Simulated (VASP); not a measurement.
GeSe2, 3 atoms in the cell. It takes space group Fm-3m (No. 225, cubic). The conventional cell has a = 6.356 Å, b = 6.356 Å, c = 6.356 Å, α = 90.00°, β = 90.00°, γ = 90.00°. Ge (site symmetry m-3m) has 8 Se at 2.75 Å as nearest neighbours. Se (site symmetry -43m) is surrounded by 4 Ge at 2.75 Å. The cell was built by a generator and needn't be a form met in nature.

* Program: VASP 6.6.1
* Task: relaxation of cell and atoms
* Functional: PBE
* Potentials or basis: VASP PAW PBE potentials, release 64 (Ge_d, Se)
* Cutoff: 520 eV
* k mesh: 4 × 4 × 4
* Occupations: gaussian, width 0.15 eV
* Spin: no spin polarisation
* Further INCAR settings: PREC = Normal; ALGO = Fast; EDIFF = 0.0001; IBRION = 2; EDIFFG = -0.08; NSW = 24; ISIF = 3

Potentials or basis: VASP PAW PBE potentials, release 64 (Ge_d, Se).

The run is started by

```bash
$ cat potpaw_PBE.64/Ge_d/POTCAR potpaw_PBE.64/Se/POTCAR > POTCAR
$ mpirun -np 1 vasp_std > vasp.out
```

Hardware: 1 thread of Intel(R) Xeon(R) Platinum 8488C (Sapphire Rapids) (shared host).

Estimate the wall time of this run.

It took 16 s on 1 thread of Intel(R) Xeon(R) Platinum 8488C (Sapphire Rapids), with other jobs on the host, peak memory 0.16 GiB. Counts: scf iterations 29, k points 8, ion steps 4.
